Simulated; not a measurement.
The calculation used DFT PBE, scalar-relativistic, plane waves, PAW. Settings: cutoff 420 eV, Γ-centred meshes spaced at most about 0.3 Å⁻¹, and about 0.25 Å⁻¹ or finer for metals (2π included), Gaussian smearing. No spin polarisation.

All energies are static (0 K, no zero-point motion).

Question: Order these relaxed structures of Ca₃SiSe by energy, lowest first, with the energy over the lowest of them.
A.

```
CELL_PARAMETERS angstrom
5.49451 0.00000 0.00000
0.00000 3.85429 4.24826
0.00000 -3.85429 4.24826
ATOMIC_POSITIONS crystal
Ca 0.50000 0.98705 0.42320
Ca 0.50000 0.42320 0.98705
Ca 0.00000 0.45706 0.45706
Si 0.50000 0.49543 0.49543
Se 0.00000 0.11716 0.11716
```

B.

```
CELL_PARAMETERS angstrom
5.04750 0.00000 0.00000
-2.52375 4.37126 0.00000
0.00000 0.00000 6.46439
ATOMIC_POSITIONS crystal
Ca 0.00000 0.00000 0.96660
Ca 0.33333 0.66667 0.32020
Ca 0.66667 0.33333 0.68908
Si 0.33333 0.66667 0.79236
Se 0.66667 0.33333 0.23176
```

C.

```
CELL_PARAMETERS angstrom
4.79741 0.00000 0.00000
0.00000 4.79741 0.00000
0.00000 0.00000 6.15612
ATOMIC_POSITIONS crystal
Ca 0.50000 0.00000 0.38288
Ca 0.00000 0.50000 0.38288
Ca 0.00000 0.00000 0.84264
Si 0.50000 0.50000 0.68090
Se 0.50000 0.50000 0.08936
```

D.

```
CELL_PARAMETERS angstrom
7.71528 0.00000 0.00000
-3.85764 6.68163 0.00000
0.00000 0.00000 12.15071
ATOMIC_POSITIONS crystal
Ca 0.34162 0.00000 0.61807
Ca 0.00000 0.34162 0.61807
Ca 0.65838 0.65838 0.61807
Ca 0.00000 0.65838 0.38193
Ca 0.34162 0.34162 0.38193
Ca 0.65838 0.00000 0.38193
Si 0.33333 0.66667 0.50000
Si 0.66667 0.33333 0.50000
Se 0.00000 0.00000 0.70058
Se 0.00000 0.00000 0.29942
```

Answer: B (0 meV/atom), A (225 meV/atom), D (259 meV/atom), C (322 meV/atom). Forms: B P3m1; A Amm2; D P-31m; C P4mm. Counting Se or Si atoms around Ca (for each partner element, those within 1.25 times its shortest distance or 1.15 times the sum of covalent radii, where it is the nearest in units of that sum or under 1.3; a plus sign parts groups by distance over the sum of covalent radii; the shortest distance is added where it exceeds 1.18 times the sum of covalent radii; a slash parts the counts of unlike sites): B has Ca 4+1/5/6; A has Ca 3/4; D has Ca 3; C has Ca 4/8 from 3.5 Å. All come from invented guesses.

Weakly bound directions are ill-defined at this level, which has no dispersion term (P-31m), and this can change margins and order among such cells. A magnetic state wasn't ruled out in cells without spin, among them P4mm. Cells relaxed within their symmetry can be saddle points. Some candidate types were left out of the draw beforehand, so a known form may be missing.
